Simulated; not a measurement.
These are results of DFT PBE, scalar-relativistic, plane waves, PAW, and for the lanthanide a 4f-in-core norm-conserving potential, not measurements. All cells share a 690 eV cutoff and Γ-centred k meshes spaced at most about 0.3 Å⁻¹ (about 0.25 or finer for metals, 2π included). No spin polarisation.

Each guess is relaxed in cell and atoms at zero pressure, on a coarse mesh first where it starts far from rest and then on a converged one. The steps can't lower the symmetry of the start, but it can rise. Energies are static (0 K, no zero-point motion).

Two unrelaxed guesses for SmSc2As3:

A.

```xyz
6
Lattice="5.9951 0.0000 0.0000 -2.9976 5.1919 0.0000 0.0000 0.0000 4.4203" Properties=species:S:1:pos:R:3 pbc="T T T"
Sm    0.0000    0.0000    0.0000
Sc    2.9976    1.7306    0.0000
Sc    0.0000    3.4613    0.0000
As    1.4988    2.5960    2.2102
As    2.9976    0.0000    2.2102
As   -1.4988    2.5960    2.2102
```

B.

```xyz
6
Lattice="3.9681 0.0000 0.0000 0.0000 3.9681 0.0000 0.0000 0.0000 8.7422" Properties=species:S:1:pos:R:3 pbc="T T T"
Sm    0.0000    0.0000    0.0000
Sc    0.0000    1.9841    6.3949
Sc    1.9841    0.0000    2.3473
As    0.0000    1.9841    3.3526
As    1.9841    0.0000    5.3895
As    1.9841    1.9841    0.0000
```

Question: Which guess leads to the lower structure, and by how much?

Answer: B ends lower, by 0.33 eV/atom. A: P6/mmm at 22.9 Å³/atom → P6/mmm at 23.3 Å³/atom; B: P-4m2 at 22.9 Å³/atom → P-4m2 at 22.0 Å³/atom. Counting As atoms around Sc and Sm (those within 1.25 times the shortest such distance or 1.15 times the sum of covalent radii, 1.27 where that leaves under three; a plus sign parts nearer from farther groups; the shortest distance is added where it exceeds 1.18 times the sum of covalent radii), the end of A has Sm 12 from 3.8 Å, Sc 6 and the end of B has Sm 4+4, Sc 5. End of A. Conventional cell: a = 6.544 Å, c = 3.767 Å. Around Sm lie 2 Sm at 3.77 Å, 12 As at 3.78 Å and 6 Sc at 3.78 Å; Sc is surrounded by 6 As at 2.67 Å, 5 Sc at 3.77–3.78 Å and 3 Sm at 3.78 Å; around As lie 4 Sc at 2.67 Å, 4 As at 3.27 Å, 2 As at 3.77 Å and 4 Sm at 3.78 Å. End of B. Conventional cell: a = 3.982 Å, c = 8.332 Å. Sm has 4 As at 2.82 Å, 4 As at 3.32 Å and 4 Sc at 3.57 Å; Sc is surrounded by 5 As at 2.71–2.83 Å, 2 As at 3.57 Å and 2 Sm at 3.57 Å; around As on a site of symmetry 2mm lie 5 Sc at 2.71–2.83 Å, 2 As at 3.32 Å and 2 Sm at 3.32 Å; 1 more site not described.

Ends held by symmetry can be saddle points.

The lanthanide is trivalent by construction, without f bands, f moments or other valences.
